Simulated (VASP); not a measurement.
Si8H: relaxation of the atoms with PBE

The system is Si8H, a slab with vacuum.

```
Si H
1.0
     3.86690    0.00000    0.00000
    -1.93345    3.34883    0.00000
     0.00000    0.00000   30.62529
Si H
8 1
Direct
  0.00000 0.00000 0.35696
  0.66667 0.33333 0.38274
  0.66667 0.33333 0.46006
  0.33333 0.66667 0.48583
  0.33333 0.66667 0.56315
  0.00000 0.00000 0.58893
  0.00000 0.00000 0.66624
  0.66667 0.33333 0.69202
  0.00000 0.00000 0.30798
```

The cell was built by a generator and needn't be a form met in nature.

* Program: VASP 6.6.1
* Task: relaxation of the atoms
* Functional: PBE
* Potentials or basis: VASP PAW PBE potentials, release 64 (Si, H)
* Cutoff: 520 eV
* k mesh: 10 × 10 × 1
* Occupations: gaussian, width 0.05 eV
* Spin: no spin polarisation
* Dipole correction: yes
* Further INCAR settings: ALGO = Normal; EDIFF = 1e-07; IBRION = 2; EDIFFG = -0.02; NSW = 90

The energy gained by relaxing is 7.0 meV/atom. The ionic steps are 19. The band gap on the k mesh is none (metal or under the smearing width).

Step by step:
```csv
step,energy change (eV),largest force (eV/Å),pressure (GPa)
1,0.0000,0.7775,-0.19
2,-0.0408,0.4050,-0.16
3,-0.0447,0.2982,-0.14
4,-0.0542,0.1861,-0.06
5,-0.0542,0.2173,-0.05
6,-0.0587,0.0877,-0.03
7,-0.0589,0.0945,-0.02
8,-0.0601,0.0625,0.00
9,-0.0605,0.0892,0.02
10,-0.0615,0.0541,0.04
11,-0.0619,0.0613,0.06
12,-0.0624,0.0339,0.08
13,-0.0625,0.0523,0.09
14,-0.0629,0.0423,0.12
15,-0.0630,0.0532,0.13
16,-0.0632,0.0538,0.15
17,-0.0632,0.0477,0.15
18,-0.0632,0.0311,0.18
19,-0.0633,0.0018,0.17
```

Final structure:
```xyz
9
Lattice="3.8669 0.0000 0.0000 -1.9334 3.3488 0.0000 0.0000 0.0000 30.6253" Properties=species:S:1:pos:R:3 pbc="T T T"
Si    0.0000    0.0000   10.9734
Si    1.9335    1.1163   11.7345
Si    1.9335    1.1163   14.0993
Si    0.0000    2.2326   14.8877
Si    0.0000    2.2326   17.2620
Si    0.0000    0.0000   18.0364
Si    0.0000    0.0000   20.4227
Si    1.9335    1.1163   21.0481
H     0.0000    0.0000    9.4693
```

Levels at points of the mesh, in eV from the Fermi level:
```tsv
k point	band 12	band 13	band 14	band 15	band 16	band 17	band 18	band 19	band 20	band 21
(0.00, 0.00, 0.00)	-1.14	-0.77	-0.77	-0.41	-0.41	0.39	1.29	1.58	1.97	2.49
(0.50, 0.00, 0.00)	-2.95	-2.62	-2.21	-2.10	-1.62	-0.21	0.63	1.01	1.35	1.64
```

Run time: 16 min on 2 MPI ranks on AMD EPYC 7R13 Processor (Zen 3) (shared host), peak memory 0.56 GiB a rank.
